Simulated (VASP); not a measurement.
Re (an interface model), 12 atoms in the cell. The cell holds a interface, 12 atoms: a = 2.752 Å, b = 2.752 Å, c = 26.658 Å, α = 90.00°, β = 90.00°, γ = 120.00°. The cell was built by a generator and needn't be a form met in nature.

| Property | Result |
| --- | --- |
| Program | VASP 6.6.1 |
| Task | single point |
| Functional | PBEsol |
| Potentials or basis | VASP PAW PBE potentials, release 64 (Re) |
| Cutoff | 520 eV |
| k mesh | 19 × 19 × 3 |
| Occupations | methfessel-paxton, width 0.1 eV |
| Spin | no spin polarisation |
| Dipole correction | no |
| Further INCAR settings | ALGO = Fast; EDIFF = 1e-06; NBANDS = 54 |

Potentials or basis: VASP PAW PBE potentials, release 64 (Re).

Command:

```bash
$ cat potpaw_PBE.64/Re/POTCAR > POTCAR
$ mpirun -np 4 vasp_std > vasp.out
```

Hardware: 4 MPI ranks on Intel(R) Xeon(R) 6975P-C (Granite Rapids), on a shared host.

Q: Estimate the wall time of this run.

A: It took 14 min on 4 MPI ranks on Intel(R) Xeon(R) 6975P-C (Granite Rapids), on a shared host, peak memory 0.78 GiB a rank. Counts: scf iterations 65, k points 110.
